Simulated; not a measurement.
## What DFT gives for ZnGeP$_{2}$

```
CELL_PARAMETERS angstrom
0.00000 5.56088 0.00000
5.56088 0.00000 0.00000
2.78044 2.78044 -5.46771
ATOMIC_POSITIONS crystal
P 0.37500 0.38900 0.75000
P 0.61100 0.12500 0.25000
P 0.87500 0.86100 0.75000
P 0.13900 0.62500 0.25000
Ge 0.50000 0.50000 0.00000
Ge 0.25000 0.75000 0.50000
Zn 0.00000 0.00000 0.00000
Zn 0.75000 0.25000 0.50000
```

Single point with r2SCAN, no spin polarisation. Cutoff 500 eV, PAW datasets, 5×5×5 Γ-centred k mesh, methfessel-paxton filling (width 0.22 eV).

(1) Which atom feels the largest force, and which way?

(2) What does the stress say?

(3) Which orbitals make up the band edges?

(4) What is the band gap?

(5) What is the formation energy?

(6) Give the Bader charges.

Origin: a known structure type with other elements, at an estimated volume, so it need not be a known compound. Caveats: wide smearing.

## Answers

(1) The largest is on P3 (and as large on other atoms): 0.47 eV/Å, components (0.47, 0.00, 0.00). It makes 124° with the line to a nearest neighbour, Ge5 at 2.35 Å.

(2) The pressure is -4.1 GPa (compression positive), so with the atoms held at these fractions the cell would first shrink.

(3) Within 0.7 eV of the edges, the states project mainly on P p (86 %) below the gap and on P p (43 %), Ge s (21 %) and Ge p (13 %) above it.

(4) The gap is 1.52 eV, direct at the points sampled.

(5) -0.27 eV an atom against the elements' usual phases (free molecules for gases, crystals otherwise, with no correction for O₂ or N₂), so it is bound against them; other compounds may still compete. Relaxing would lower it.

(6) Bader charges in e: Zn +0.68, Ge +0.77, P -0.73. In the mean Ge gives up most and P takes most.

Cost: the run behind this (8 atoms in its input) took 2.9 min of wall time on one thread (processor not recorded). The program was a development build.
